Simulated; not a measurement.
Computed with an electronic-structure code, DFT PBE, scalar-relativistic, plane waves, PAW, and for the lanthanide a 4f-in-core norm-conserving potential. Settings: cutoff 690 eV, Γ-centred meshes spaced at most about 0.3 Å⁻¹, and about 0.25 Å⁻¹ or finer for metals (2π included), Gaussian smearing. No spin polarisation.

Temperature and zero-point effects are left out.

Two relaxed structures of TmF:

1.

```
Tm F
1.0
     0.00000    2.56466    2.56466
     2.56466    0.00000    2.56466
     2.56466    2.56466    0.00000
Tm F
1 1
Direct
  0.50000 0.50000 0.50000
  0.00000 0.00000 0.00000
```

2.

```
Tm F
1.0
     3.25101    0.00000    0.00000
    -1.62550    2.81545    0.00000
     0.00000    0.00000    3.84738
Tm F
1 1
Direct
  0.66667 0.33333 0.00000
  0.00000 0.00000 0.50000
```

Question: Which form is favoured at zero pressure, and by what margin per atom?

Answer: Cell 2 is lower, by 82 meV/atom. Cell 1 has the rock salt type, space group Fm-3m (No. 225), 16.9 Å³/atom and no gap on its mesh; cell 2 has the tungsten carbide type, space group P-6m2 (No. 187), 17.6 Å³/atom and no gap. The lower one is the more open, so pressure narrows the difference. In cell 1, around Tm lie 6 F at 2.56 Å; around F lie 6 Tm at 2.56 Å. In cell 2, Tm is surrounded by 6 F at 2.69 Å; F has 6 Tm at 2.69 Å. Both come from invented guesses. The lowest form computed isn't among them: it has space group P4/mmm (No. 123), 25.0 Å³/atom and lies 0.38 eV/atom below the best shown.

Cells relaxed within their symmetry can be saddle points. Some structure types and database cells were kept out of the candidates from the start, so a known form may be missing.

The lanthanide is trivalent by construction, without f bands, f moments or other valences.
